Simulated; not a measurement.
The calculation used DFT PBE, scalar-relativistic, plane waves, PAW. Several structures of Ga2PdS2 from a search were relaxed, and the powder pattern of one of them was computed from 10° to 70° in 2θ (λ = 1.5406 Å).

Cu Kα1 powder pattern (kinematic, no thermal factors).
```csv
2θ (°),relative intensity
14.58,70
20.06,3
24.47,27
25.20,25
25.30,11
29.41,39
32.25,27
32.58,100
32.82,9
36.45,18
38.34,37
39.18,14
40.77,11
43.01,15
44.03,11
44.64,3
44.76,18
48.30,23
48.77,3
48.80,6
48.81,40
49.34,25
49.97,23
50.15,9
50.19,3
51.73,5
52.63,1
53.95,17
55.82,5
56.25,3
58.49,10
58.78,4
60.93,1
61.04,2
62.07,2
62.88,7
63.00,5
63.03,7
63.32,2
63.46,5
64.47,3
65.69,4
65.86,5
67.49,7
68.25,6
68.69,3
68.80,10
69.90,2
```

Question: Which structure gives it?
A. Space group Amm2 (No. 38), orthorhombic, a = 4.306 Å, b = 7.635 Å, c = 6.538 Å. Ga is surrounded by 1 S at 2.48 Å, 2 Pd at 2.57–2.59 Å, 1 S at 2.63 Å and 2 S at 2.78 Å; Pd has 3 S at 2.47–2.51 Å and 4 Ga at 2.57–2.59 Å; S on its first site has 2 Pd at 2.47 Å and 4 Ga at 2.78 Å; 1 more site not described.
B. Space group Cm (No. 8), monoclinic, a = 12.146 Å, b = 3.691 Å, c = 4.426 Å, β = 92.0°. Around Ga on its first site lie 2 S at 2.46 Å, 1 Ga at 2.49 Å and 2 Pd at 2.59 Å; Pd has 3 S at 2.42–2.55 Å and 2 Ga at 2.59 Å; around S on its first site lie 3 Ga at 2.44–2.46 Å and 2 Pd at 2.52–2.55 Å; 2 more sites not described.
C. Space group P4/mbm (No. 127), tetragonal, a = 7.263 Å, c = 3.638 Å. Around Ga lie 2 S at 2.31 Å and 1 Ga at 2.47 Å; Pd has 4 S at 2.57 Å; S is surrounded by 2 Ga at 2.31 Å and 2 Pd at 2.57 Å.

Answer: B. Its strongest line, at 2θ = 32.58°, has d = λ/(2 sin θ) = 2.746 Å and is the (1 1 1) reflection of the conventional Cm cell with a = 12.146 Å, b = 3.691 Å, c = 4.426 Å, β = 92.0°. The others have their strongest lines at 20.6° (Amm2); 30.1° (P4/mbm). In energy it is the lowest of those shown.

These are computed cells and needn't be stable.

Time and hardware: 3 of the runs behind this (PBE cell relaxation; inputs of 5 to 10 atoms) took 4.5 to 17 min of wall time each, on one thread of Arm Neoverse N1. Launch command: `dft run input.yaml --threads 1 --pin off --max-ram 2560MiB --backend cpu --events-out ev --progress --plain --runs-dir out`. The hosts were shared, and the program was a development build.
